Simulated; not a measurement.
These are results of DFT PBE, scalar-relativistic, plane waves, PAW, and for the lanthanide a 4f-in-core norm-conserving potential, not measurements. All cells share a 770 eV cutoff and Γ-centred k meshes spaced at most about 0.3 Å⁻¹ (about 0.25 or finer for metals, 2π included). No spin polarisation in the final relaxations.

These are static total energies at zero pressure. All come from trial cells, and lower structures may exist.

Task: Which of these relaxed structures of Er₅Br is the lowest in energy?
A. Space group P6/mmm (No. 191), hexagonal, a = 6.445 Å, c = 5.853 Å. Around Er on a site of symmetry mmm lie 4 Er at 3.22 Å and 4 Er at 3.47 Å; around Er on a site of symmetry -6m2 lie 6 Er at 3.47 Å, 3 Br at 3.72 Å and 3 Er at 3.72 Å; Br has 6 Er at 3.72 Å and 12 Er at 4.35 Å.
B. Space group F-43m (No. 216), cubic, a = 9.224 Å. Er on a site of symmetry 3m is surrounded by 6 Er at 3.20–3.33 Å, 3 Er at 3.82 Å and 3 Br at 3.83 Å; Er on a site of symmetry -43m has 12 Er at 3.82 Å and 4 Br at 3.99 Å; Br has 16 Er at 3.83–3.99 Å.
C. Space group P6/mmm (No. 191), hexagonal, a = 5.852 Å, c = 6.236 Å. Er on a site of symmetry -6m2 has 2 Er at 3.12 Å, 3 Br at 3.38 Å and 3 Er at 3.38 Å; Er on a second site of symmetry -6m2 is surrounded by 2 Er at 3.12 Å and 6 Er at 3.38 Å; Er on a site of symmetry 6/mmm is surrounded by 2 Br at 3.12 Å and 6 Er at 3.38 Å; around Br lie 2 Er at 3.12 Å and 6 Er at 3.38 Å.

Result: C. It has space group P6/mmm (No. 191); the next, B, with space group F-43m (No. 216), lies 76 meV/atom higher. Counting Er atoms around Br (those within 1.25 times the shortest such distance or 1.15 times the sum of covalent radii, 1.27 where that leaves under three; the shortest distance is added where it exceeds 1.18 times the sum of covalent radii), the lowest has Br 8 and the next has Br 16 from 3.8 Å. Even the lowest lies +0.20 eV/atom against the elements.

Cells relaxed within their symmetry can be saddle points. Some types were kept out of the candidates beforehand, so the set may lack a known form.

The lanthanide is trivalent by construction, without f bands, f moments or other valences. The reference runs of the other elements, and any phases without the lanthanide, used 420 eV, which shifts energies against them by under 10 meV/atom. The lanthanide's reference is the lowest of its hcp, dhcp and fcc cells.

Time and hardware: 3 of the runs behind this (PBE cell relaxation; inputs of 6 atoms) needed 2.5 to 6.6 min of wall time each, on one thread of Intel Xeon at 2.5 GHz (Skylake/Cascade Lake). Launch command: `dft run input.yaml --threads 1 --pin off --max-ram 2560MiB --backend cpu --events-out ev --progress --plain --runs-dir out`. The hosts were shared with other jobs. The program was a development build.
